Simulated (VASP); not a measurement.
**CeO: single point with PBEsol+U**

CeO:

```xyz
4
Lattice="2.8881 0.0000 0.0000 0.0000 2.8881 0.0000 0.0000 0.0000 5.7762" Properties=species:S:1:pos:R:3 pbc="T T T"
Ce    0.0000    0.0000    0.0000
Ce    0.0000    0.0000    2.8881
O     1.4440    1.4440    1.4440
O     1.4440    1.4440    4.3321
```

The cell comes from a database or a generator and needn't be the stable form of this composition.

* Program: VASP 6.6.1
* Task: single point
* Functional: PBEsol
* Potentials or basis: VASP PAW PBE potentials, release 64 (Ce, O)
* Cutoff: 520 eV
* k mesh: 7 × 7 × 4
* Occupations: gaussian, width 0.05 eV
* Spin: collinear spin, antiferromagnetic start
* Starting moments: [1.0, -1.0, 0.0, 0.0] μB
* Hubbard terms: Ce f U = 5 eV

| Item | Value |
| --- | --- |
| Pressure | 47.8 GPa |
| Band gap on the k mesh | none (metal or under the smearing width) |
| Net moment | 0.00 μB per cell |
| Site moments | Ce +1.16, -1.16; O +0.00 μB |
| Valence electrons inside the program's atomic spheres | Ce 10.31; O 5.04 |

Stress tensor (GPa, compression positive):
```
48.58  0.00  0.00
 0.00 48.58  0.00
 0.00  0.00 46.12
```

Levels at points of the mesh, in eV from the Fermi level:
Spin up:
```
           k point  band 15  band 16  band 17  band 18  band 19  band 20  band 21  band 22
(0.00, 0.00, 0.00)    -4.36    -4.29    -3.32    -3.30    -1.63     0.85     0.85     1.55
(0.00, 0.00, 0.50)    -5.07    -5.07    -2.89    -2.31     0.12     0.33     0.87     0.87
```
Spin down:
| k point | band 14 | band 15 | band 16 | band 17 | band 18 | band 19 | band 20 | band 21 | band 22 | band 23 |
| --- | --- | --- | --- | --- | --- | --- | --- | --- | --- | --- |
| (0.00, 0.00, 0.00) | -4.36 | -4.36 | -4.29 | -3.32 | -3.30 | -1.63 | 0.85 | 0.85 | 1.55 | 2.43 |
| (0.00, 0.00, 0.50) | -5.15 | -5.07 | -5.07 | -2.89 | -2.31 | 0.12 | 0.33 | 0.87 | 0.87 | 2.19 |

Eigenvalues of the final occupation matrices:
| site | spin | trace | eigenvalues |
| --- | --- | --- | --- |
| site 1 f | 1 | 1.11 | 0.01 0.01 0.01 0.02 0.03 0.51 0.51 |
| site 1 f | 2 | 0.12 | 0.01 0.01 0.01 0.02 0.02 0.02 0.03 |
| site 2 f | 1 | 0.12 | 0.01 0.01 0.01 0.02 0.02 0.02 0.03 |
| site 2 f | 2 | 1.11 | 0.01 0.01 0.01 0.02 0.03 0.51 0.51 |

It took 100 s on 1 thread of Intel(R) Xeon(R) Platinum 8488C (Sapphire Rapids), with other jobs on the host, peak memory 0.24 GiB.

Caveat: the magnetic or orbital state may not be the lowest; the pressure on the cell as given is tens of GPa; the PAW data sets were made with another functional, which shifts forces and pressure a little; spin-orbit coupling is left out, which moves the levels of the heavy elements. The state reached can hang on the start; a lower one may exist.
